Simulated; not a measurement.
# ZrS2: a single-point run

The task is a single-point run on ZrS2. The structure is shown as the input types it. The cell is built on a prototype (CdCl2 type) and needn't be the phase found in nature.

Computed with an electronic-structure code (density functional or hybrid calculation with the settings of its input, plane waves (as first typed), unless a step's input says otherwise).

3 further runs of the same task are left out: 1 for a known fault of the program, 2 that didn't finish.

**1. The starting structure**

It takes space group R-3m (No. 166, trigonal). The conventional cell has a = 3.679 Å, b = 3.679 Å, c = 17.968 Å, α = 90.00°, β = 90.00°, γ = 120.00°. Zr (site symmetry -3m) is surrounded by 6 S at 2.57 Å. S (site symmetry 3m) has 3 Zr at 2.57 Å as nearest neighbours.

Coordinates:

```
Zr S
1.0
     1.83946    1.06201    5.98935
    -1.83946    1.06201    5.98935
     0.00000   -2.12402    5.98935
Zr S
1 2
Direct
  0.00000 0.00000 0.00000
  0.25323 0.25323 0.25323
  0.74677 0.74677 0.74677
```

**2. The calculation**

input.yaml

```yaml
crystal:
  lattice:
    - [1.8394582235, 1.0620117005, 5.9893517699]
    - [-1.8394582235, 1.0620117005, 5.9893517699]
    - [0.0, -2.124023401, 5.9893517699]
  atoms:
    - { symbol: Zr, position: [0.0, 0.0, 0.0] }
    - { symbol: S, position: [0.2532313292, 0.2532313292, 0.2532313292] }
    - { symbol: S, position: [0.7467686708, 0.7467686708, 0.7467686708] }
kpoints:
  mp_grid: { grid: [6, 6, 6] }
hamiltonian:
  xc: pbe
scf:
  occupations: { method: cold, width: 1.5 }
  n_extra_bands: 4
output:
  forces: true
  stress: true
  eigenvalues: true
```

Command:

```console
$ dft run input.yaml --threads 4 --pin off --max-ram 3686MiB --backend cpu --events-out ev --progress --plain --runs-dir out
```

What happens when this is run?

The program finished normally. That alone doesn't make the input a sound one.

In the input, scf.occupations.method is cold; scf.occupations.width is 1.5. The width is far wider than usual, so occupations near the Fermi level are blurred and the entropy term grows.

To check: delete scf.occupations.width (the default then holds) and set scf.occupations.method to fixed.

Run times: two timed runs behind this (inputs of 3 atoms) needed 1.1 s of wall time each, on 4 threads (processor not recorded). Of these: PBE single point, 1.1 s. The program was a development build.
